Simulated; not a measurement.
# AcCl3 (ReO3 type): a single-point run

Aim: a sound single-point run of AcCl3 (ReO3 type). The structure is shown as the input types it.

Method: DFT PBE, scalar-relativistic, plane waves, PAW.

3 further runs of the same task are left out: 3 that didn't finish.

### 1 Starting point

It takes space group Pm-3m (No. 221, cubic). Conventional cell: a = 5.776 Å, b = 5.776 Å, c = 5.776 Å, α = 90.00°, β = 90.00°, γ = 90.00°. Ac (site symmetry m-3m) has 6 Cl at 2.89 Å as nearest neighbours. Around Cl (site symmetry 4/mmm) lie 2 Ac at 2.89 Å.

Structure file:

```
CELL_PARAMETERS angstrom
5.77562 0.00000 0.00000
0.00000 5.77562 0.00000
0.00000 0.00000 5.77562
ATOMIC_POSITIONS crystal
Ac 0.00000 0.00000 0.00000
Cl 0.50000 0.00000 0.00000
Cl 0.00000 0.00000 0.50000
Cl 0.00000 0.50000 0.00000
```

### 2 Input and run

The input, input.yaml:

```yaml
crystal:
  lattice:
    - [5.775616028, 0.0, 0.0]
    - [0.0, 5.775616028, 0.0]
    - [0.0, 0.0, 5.775616028]
  atoms:
    - { symbol: Ac, position: [0.0, 0.0, 0.0] }
    - { symbol: Cl, position: [0.5, 0.0, 0.0] }
    - { symbol: Cl, position: [0.0, 0.0, 0.5] }
    - { symbol: Cl, position: [0.0, 0.5, 0.0] }
basis:
  ecutwfc: 600
  ecutrho_ratio: 5
kpoints:
  mp_grid: { grid: [4, 4, 4] }
hamiltonian:
  xc: pbe
scf:
  occupations: { method: gaussian, width: 0.05 }
  mixing: { algorithm: anderson, beta: 0.005, ndim: 1 }
  max_iter: 80
output:
  forces: true
  stress: true
```

On the command line:

```bash
> dft run input.yaml --threads 2 --pin off --max-ram 3072MiB --backend cpu --events-out ev --progress --plain --runs-dir out
```

What happens when this is run?

This run ends as converged. That alone doesn't make the input a sound one.

The suspect setting: scf.mixing.algorithm is anderson; scf.mixing.beta is 0.005; scf.mixing.ndim is 1. What could go wrong: mixing too weak. The residual crept for many cycles and then fell at once, which so weak a step can't do by itself: the program changed its mixing. Several mixing settings were changed at once, so this run can't tell how much each is to blame.

Run again and compare: delete scf.mixing.algorithm, scf.mixing.beta and scf.mixing.ndim (the default then holds).

One of the runs behind this, the PBE single point (4 atoms in its input), took 4.2 s of wall time on 2 threads of Arm Neoverse V1. The host was shared, and the program was a development build.
